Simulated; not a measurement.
Level of theory: DFT PBE, scalar-relativistic, plane waves, PAW. Settings: cutoff 420 eV, Γ-centred meshes spaced at most about 0.3 Å⁻¹, and about 0.25 Å⁻¹ or finer for metals (2π included), Gaussian smearing. No spin polarisation.

Each guess is relaxed in cell and atoms at zero pressure, on a coarse mesh first where it starts far from rest and then on a converged one. The steps can't lower the symmetry of the start, but it can rise. Energies are static (0 K, no zero-point motion).

Two unrelaxed guesses for HfZrS3:

A.

```yaml
crystal:
  lattice:
    - [4.83663, 0.00000, 0.00000]
    - [0.00000, 4.83663, 0.00000]
    - [0.00000, 0.00000, 4.83663]
  atoms:
    - { symbol: Zr, position: [0.00000, 0.00000, 0.00000] }
    - { symbol: Hf, position: [0.50000, 0.50000, 0.50000] }
    - { symbol: S, position: [0.50000, 0.00000, 0.00000] }
    - { symbol: S, position: [0.00000, 0.50000, 0.00000] }
    - { symbol: S, position: [0.00000, 0.00000, 0.50000] }
```

B.

```yaml
crystal:
  lattice:
    - [3.30107, 1.90587, 2.70685]
    - [-3.30107, 1.90587, 2.70685]
    - [0.00000, -3.81175, 2.70685]
  atoms:
    - { symbol: Zr, position: [0.51824, 0.51824, 0.51824] }
    - { symbol: Hf, position: [0.00885, 0.00885, 0.00885] }
    - { symbol: S, position: [0.51680, 0.51680, 0.01731] }
    - { symbol: S, position: [0.51680, 0.01731, 0.51680] }
    - { symbol: S, position: [0.01731, 0.51680, 0.51680] }
```

**Question.** Which guess leads to the lower structure, and by how much?

**Answer.** B ends lower, by 0.65 eV/atom. A: Pm-3m at 22.6 Å³/atom → Pm-3m (cubic perovskite type) at 23.0 Å³/atom; B: R3m at 20.4 Å³/atom → R3m at 27.0 Å³/atom. Counting S atoms around Hf and Zr (those within 1.25 times the shortest such distance or 1.15 times the sum of covalent radii; the shortest distance is added where it is long for a bond), the end of A has Hf 12 from 3.4 Å, Zr 6 and the end of B has Hf 3, Zr 6. End of A. Conventional cell: a = 4.866 Å. Zr has 6 S at 2.43 Å; around Hf lie 12 S at 3.44 Å; around S lie 2 Zr at 2.43 Å, 4 Hf at 3.44 Å and 8 S at 3.44 Å. End of B. Conventional cell: a = 6.965 Å, c = 9.656 Å. Around Zr lie 6 S at 2.57–2.58 Å and 1 Hf at 2.89 Å; Hf is surrounded by 3 S at 2.41 Å and 1 Zr at 2.89 Å; S is surrounded by 1 Hf at 2.41 Å and 2 Zr at 2.57–2.58 Å.

Ends held by symmetry can be saddle points. These runs have no spin–orbit coupling, which can matter for Hf.
